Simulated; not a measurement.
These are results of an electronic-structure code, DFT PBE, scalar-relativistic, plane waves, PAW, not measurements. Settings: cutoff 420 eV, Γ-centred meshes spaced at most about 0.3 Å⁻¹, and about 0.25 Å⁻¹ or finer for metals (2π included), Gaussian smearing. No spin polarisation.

These are static total energies at zero pressure.

Two forms of Zn2GaO2 were relaxed alike.

A.

```xyz
5
Lattice="5.4372 0.0000 0.0000 -2.7186 4.7088 0.0000 0.0000 0.0000 3.5367" Properties=species:S:1:pos:R:3 pbc="T T T"
Zn    0.0000    3.1392    0.0000
Zn    2.7186    1.5696    0.0000
Ga    0.0000    0.0000    1.7683
O     0.0000    3.1392    1.7683
O     2.7186    1.5696    1.7683
```

B.

```xyz
5
Lattice="5.3369 0.0000 0.0000 0.0000 5.3369 0.0000 0.0000 0.0000 3.5709" Properties=species:S:1:pos:R:3 pbc="T T T"
Zn    2.6685    0.0000    1.7854
Zn    0.0000    2.6685    1.7854
Ga    2.6685    2.6685    0.0000
O     2.6685    0.0000    0.0000
O     0.0000    2.6685    0.0000
```

Question: Which is lower in energy, and by how much?

Answer: B is lower, by 57 meV/atom. A has space group P6/mmm (No. 191), 18.1 Å³/atom and no gap on its mesh; B has space group P4/mmm (No. 123), 20.3 Å³/atom and no gap. Counting O atoms around Ga and Zn (those within 1.25 times the shortest such distance or 1.15 times the sum of covalent radii, 1.27 where that leaves under three; the shortest distance is added where it exceeds 1.18 times the sum of covalent radii), A has Zn 2, Ga 6 from 3.1 Å and B has Zn 2, Ga 4 from 2.7 Å. Both come from invented guesses. The lowest form computed isn't among them: it has space group P-3m1 (No. 164), 15.7 Å³/atom and lies 0.38 eV/atom below the best shown.

No dispersion correction is applied, so the spacing and binding between layers, chains or molecules are poorly described (P6/mmm), and this can change margins and order among such cells. In P6/mmm, P4/mmm an odd number of electrons in the primitive cell allows no gap without spin; a larger cell or a magnetic state could open one. Cells relaxed within their symmetry can be saddle points. Some structure types and database cells were kept out of the candidates from the start, so a known form may be missing.
